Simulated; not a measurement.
The calculation used DFT PBE, scalar-relativistic, plane waves, PAW. Settings: cutoff 420 eV, Γ-centred meshes spaced at most about 0.3 Å⁻¹, and about 0.25 Å⁻¹ or finer for metals (2π included), Gaussian smearing. No spin polarisation.

These are static total energies at zero pressure.

Two relaxed structures of BC5:

1.

```cif
data_structure
_symmetry_space_group_name_H-M 'P-62m'
_symmetry_Int_Tables_number 189
_cell_length_a 3.6104
_cell_length_b 3.6104
_cell_length_c 5.0298
_cell_angle_alpha 90.000
_cell_angle_beta 90.000
_cell_angle_gamma 120.000
_cell_volume 56.78
loop_
_atom_site_label
_atom_site_type_symbol
_atom_site_symmetry_multiplicity
_atom_site_Wyckoff_symbol
_atom_site_fract_x
_atom_site_fract_y
_atom_site_fract_z
_atom_site_occupancy
B1 B 1 a 0.00000 0.00000 0.00000 1
C1 C 3 g 0.32475 0.00000 0.50000 1
C2 C 2 e 0.00000 0.00000 0.70395 1
```

2.

```cif
data_structure
_symmetry_space_group_name_H-M 'Cmmm'
_symmetry_Int_Tables_number 65
_cell_length_a 3.9710
_cell_length_b 4.3723
_cell_length_c 8.3572
_cell_angle_alpha 90.000
_cell_angle_beta 90.000
_cell_angle_gamma 90.000
_cell_volume 145.10
loop_
_atom_site_label
_atom_site_type_symbol
_atom_site_symmetry_multiplicity
_atom_site_Wyckoff_symbol
_atom_site_fract_x
_atom_site_fract_y
_atom_site_fract_z
_atom_site_occupancy
B1 B 2 b 0.50000 0.00000 0.00000 1
C1 C 4 i 0.50000 0.34879 0.00000 1
C2 C 4 h 0.66668 0.00000 0.50000 1
C3 C 2 d 0.00000 0.00000 0.50000 1
```

Problem. Which is lower in energy, and by how much?

Solution. Cell 2 is lower, by 0.38 eV/atom. Cell 1 has space group P-62m (No. 189), 9.5 Å³/atom and no gap on its mesh; cell 2 has space group Cmmm (No. 65), 12.1 Å³/atom and no gap. Counting C atoms around B (those within 1.25 times the shortest such distance or 1.15 times the sum of covalent radii, 1.27 where that leaves under three), cell 1 and cell 2 both have B 2. Cell 1 holds C–C units of three or more atoms (shortest 1.56 Å); cell 2 holds C–C chains (shortest 1.32 Å). Even the lower one lies +1.60 eV/atom against the reference forms of the elements (uncorrected), so neither is stable at this level. Both come from invented guesses. The lowest form computed isn't among them: it has space group Cmmm (No. 65), 12.0 Å³/atom and lies 114 meV/atom below the best shown.

No dispersion correction is applied, so the spacing and binding between layers, chains or molecules are poorly described (P-62m, Cmmm), and this can change margins and order among such cells. In P-62m, Cmmm an odd number of electrons in the primitive cell allows no gap without spin; a larger cell or a magnetic state could open one. Cells relaxed within their symmetry can be saddle points. Some structure types and database cells were kept out of the candidates from the start, so a known form may be missing.
